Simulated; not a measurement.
Computed with DFT PBE, scalar-relativistic, plane waves, PAW. All cells share a 420 eV cutoff and Γ-centred k meshes spaced about 0.3 Å⁻¹ or finer (0.25 for metals, 2π included). No spin polarisation.

These are static total energies at zero pressure.

Two relaxed structures of BeZn3Se4:

A.

```cif
data_structure
_symmetry_space_group_name_H-M 'I-42m'
_symmetry_Int_Tables_number 121
_cell_length_a 5.5952
_cell_length_b 5.5952
_cell_length_c 11.1549
_cell_angle_alpha 90.000
_cell_angle_beta 90.000
_cell_angle_gamma 90.000
_cell_volume 349.22
loop_
_atom_site_label
_atom_site_type_symbol
_atom_site_symmetry_multiplicity
_atom_site_Wyckoff_symbol
_atom_site_fract_x
_atom_site_fract_y
_atom_site_fract_z
_atom_site_occupancy
Be1 Be 2 a 0.00000 0.00000 0.00000 1
Zn1 Zn 4 d 0.50000 0.00000 0.25000 1
Zn2 Zn 2 b 0.50000 0.50000 0.00000 1
Se1 Se 8 i 0.76713 0.23287 0.11796 1
```

B.

```cif
data_structure
_symmetry_space_group_name_H-M 'Pmn2_1'
_symmetry_Int_Tables_number 31
_cell_length_a 7.8866
_cell_length_b 6.8284
_cell_length_c 6.4880
_cell_angle_alpha 90.000
_cell_angle_beta 90.000
_cell_angle_gamma 90.000
_cell_volume 349.40
loop_
_atom_site_label
_atom_site_type_symbol
_atom_site_symmetry_multiplicity
_atom_site_Wyckoff_symbol
_atom_site_fract_x
_atom_site_fract_y
_atom_site_fract_z
_atom_site_occupancy
Be1 Be 2 a 0.00000 0.83046 0.99720 1
Zn1 Zn 2 a 0.50000 0.84142 0.99818 1
Zn2 Zn 4 b 0.74881 0.66963 0.49979 1
Se1 Se 2 a 0.00000 0.82683 0.34583 1
Se2 Se 4 b 0.23474 0.67545 0.88172 1
Se3 Se 2 a 0.50000 0.85873 0.38077 1
```

Problem. Which is lower in energy, and by how much?

Solution. They are level within the accuracy (2 meV/atom apart, with A the lower in these runs). A has Be and Zn ordered on zinc blende sites, space group I-42m (No. 121), 21.8 Å³/atom and a gap of 1.74 eV on its mesh; B has Be and Zn ordered on wurtzite sites, space group Pmn2_1 (No. 31), 21.8 Å³/atom and a gap of 1.76 eV. In A, Be has 4 Se at 2.26 Å; Zn on a site of symmetry -4 is surrounded by 4 Se at 2.47 Å; Se has 1 Be at 2.26 Å and 3 Zn at 2.47–2.49 Å; 1 more site not described. In B, Be is surrounded by 4 Se at 2.25–2.26 Å; Zn on a site of symmetry m is surrounded by 4 Se at 2.47–2.50 Å; Se on a site of symmetry m has 1 Be at 2.26 Å and 3 Zn at 2.46–2.47 Å; 3 more sites not described. Both come from trial cells of a structure search.

Kohn–Sham gaps at this level usually fall short of measured ones. With atoms moved at random, A and B came back.

Cost: of two of the runs behind this (PBE cell relaxation; inputs of 8 to 16 atoms), the shorter took 4.1 min of wall time and the longer 10 min, on one thread of Intel Xeon at 2.7 GHz. Launch command: `dft run input.yaml --threads 1 --pin off --max-ram 2560MiB --backend cpu --events-out ev --progress --plain --runs-dir out`. The hosts were shared with other jobs. The program was a development build.
